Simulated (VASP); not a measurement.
Runs of VASP 6.6.1 on AlCl. The structure is cubic, space group Fm-3m (No. 225). Conventional cell: a = 5.697 Å, b = 5.697 Å, c = 5.697 Å, α = 90.00°, β = 90.00°, γ = 90.00°. Al (site symmetry m-3m) is surrounded by 6 Cl at 2.85 Å. Cl (site symmetry m-3m) has 6 Al at 2.85 Å as nearest neighbours. The cell was built by a generator and needn't be a form met in nature.

```tsv
level	gap on the mesh (eV)	pressure (GPa)	relaxed volume (Å³/atom)
PBE+dDsC	0.21	0.0	26.16
PBE+D2	(c)	0.0	27.77
PBE+rVV10	0.38	0.0	(b)
PBE+D4	0.54	0.1	27.81
PBE+D3(BJ)	0.89	0.0	(d)
PBE	0.62	0.0	(a)
PBE+D3	0.89	0.0	29.86
PBE+MBD	0.34	0.0	26.81
PBE+TS-HI	0.38	0.0	26.98
PBE+TS	0.46	0.0	27.41
PBE+MBD-FI	0.38	0.0	26.99
```

Alike in all rows: task relaxation of cell and atoms; potentials or basis VASP PAW PBE potentials, release 64 (Al, Cl); no spin polarisation; cell relaxed; k mesh 8 × 8 × 8; cutoff (eV) 600; smearing fermi-dirac 0.05 eV.

Fill in the values left out.

(a) 28.29; (b) 27.37; (c) 0.53; (d) 29.88.

Caveats: the volume moved by over 15 % at a fixed basis, so the end points are rough (some runs).

A k mesh can miss the band edges.

Run times: 11 timed runs behind this (inputs of 2 atoms) took 34 s to 3.2 min of wall time each (median 56 s), on one MPI rank of Intel Xeon Platinum 8488C (Sapphire Rapids). Among them: PBE+D2 cell relaxation, 34 s; PBE+D3(BJ) cell relaxation, 70 s. This isn't a like-for-like benchmark. The hosts were shared with other jobs.
